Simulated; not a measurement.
Method: DFT PBE, scalar-relativistic, plane waves, PAW. All cells share a 420 eV cutoff and Γ-centred k meshes spaced about 0.3 Å⁻¹ or finer (0.25 for metals, 2π included). Collinear spin where magnetic atoms keep a moment.

This relaxed TiGe4Pd2 cell comes from a structure search over trial cells. It has ferromagnetic moments up to 0.4 μB.

```yaml
crystal:
  lattice:
    - [4.45239, 0.00000, 0.00000]
    - [0.00000, 4.45239, 0.00000]
    - [0.00000, 0.00000, 6.06370]
  atoms:
    - { symbol: Ti, position: [0.50000, 0.50000, 0.00000] }
    - { symbol: Ge, position: [0.00000, 0.50000, 0.73993] }
    - { symbol: Ge, position: [0.50000, 0.00000, 0.73993] }
    - { symbol: Ge, position: [0.00000, 0.50000, 0.26007] }
    - { symbol: Ge, position: [0.50000, 0.00000, 0.26007] }
    - { symbol: Pd, position: [0.50000, 0.50000, 0.50000] }
    - { symbol: Pd, position: [0.00000, 0.00000, 0.00000] }
```

Question: Is it a true minimum?

Answer: As far as tested, yes. The phonons on a 2×2×1 q mesh of the computed 7-atom cell show no imaginary mode. (Phonon run: 8×8×6 k mesh, Gaussian smearing of 0.10 eV.) The optical modes at Γ run from 52 to 236 cm⁻¹, and the highest mode on the mesh lies at 251 cm⁻¹. Ti has 8 Ge at 2.73 Å and 6 Pd at 3.03–3.15 Å; Ge has 4 Pd at 2.66–2.73 Å, 2 Ti at 2.73 Å, 1 Ge at 2.91 Å and 5 Ge at 3.15 Å; Pd on its first site is surrounded by 8 Ge at 2.66 Å and 2 Ti at 3.03 Å; Pd on its second site is surrounded by 8 Ge at 2.73 Å and 4 Ti at 3.15 Å.

The magnetic state reached may not be the lowest. Phonons of metals hang on the k mesh and the smearing.

Wall time of the runs, where recorded: PBE cell relaxation (7 atoms), 5.2 min on one thread; PBE phonon run, 35 min on 3 threads. They ran on Intel Xeon at 2.7 GHz. Launch command of the longer: `dft run input.yaml --threads 3 --pin off --max-ram 7680MiB --backend cpu --events-out ev --progress --plain --runs-dir out`. This isn't a like-for-like benchmark. The hosts were shared with other jobs. The program was a development build.
